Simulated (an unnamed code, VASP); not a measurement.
# GaAs: VASP beside the unnamed code

```xyz
2
Lattice="4.0237 0.0000 0.0000 -2.0119 3.4846 0.0000 0.0000 0.0000 28.0000" Properties=species:S:1:pos:R:3 pbc="T T T"
Ga    0.0000    2.3231   14.2937
As    2.0119    1.1615   13.7063
```

The cell was built by a generator and needn't be a form met in nature.

Alike in both runs: functional PBE; dispersion D3(BJ); k mesh 9 × 9 × 1; occupations gaussian, width 0.02 eV; no spin polarisation.

The unnamed code relaxed the structure, and its values are those at the end. VASP's run is a single point on that final structure, the one shown.

|  | VASP | unnamed code |
| --- | --- | --- |
| version | VASP 6.6.1 | unnamed code |
| potentials or method | VASP PAW PBE potentials, release 64 (Ga_d, As) | scalar-relativistic, plane waves, PAW |
| plane-wave cutoff (eV) | 520 | 420 |
| valence electrons in the cell | 18 | 28 |

```tsv
	VASP	unnamed code	unnamed code less VASP
gap on the k mesh at the Fermi level (eV)	1.22	1.23	+0.012
least direct gap on the mesh (eV)	1.31	1.32	+0.006
rms of the force components (eV/Å)	0.008	0.000	-0.0082
```

The two sets of potentials don't hold the same shells in valence.

As with any semilocal functional, this PBE gap is likely too small.
